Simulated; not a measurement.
Vibrational response of Sc₂Al

All numbers below come from an electronic-structure code, DFT PBE, scalar-relativistic, plane waves, PAW. Plane waves to 420 eV; Γ-centred k mesh 20×20×20; Fermi-Dirac smearing of 0.15 eV. No spin polarisation. Phonons by linear response, acoustic sum rule imposed.

The cell, relaxed at this level:
```
CELL_PARAMETERS angstrom
-1.58578 1.58578 6.37933
1.58578 -1.58578 6.37933
1.58578 1.58578 -6.37933
ATOMIC_POSITIONS crystal
Sc 0.34559 0.34559 0.00000
Sc 0.65441 0.65441 0.00000
Al 0.00000 0.00000 0.00000
```

The structure comes from a generated guess, relaxed at this level; another structure or a mixture of phases may lie lower. In a metal, frequencies depend on the k mesh and the smearing, soft modes most.

Optical modes at Γ:
| frequency (cm⁻¹) | degeneracy |
| --- | --- |
| 173 | 2 |
| 198 | 1 |
| 236 | 2 |
| 271 | 1 |

All 6 optical modes at Γ are real: no displacement of atoms at fixed cell lowers the energy to second order. Strains and modes at other wave vectors aren't tested by this run.

Cost: the PBE phonon run behind this took 13 min of wall time on one thread of AMD EPYC 9R45 (Zen 5), with a peak memory of 1.8 GiB. The host was shared, so the time is rough. The program was a development build.
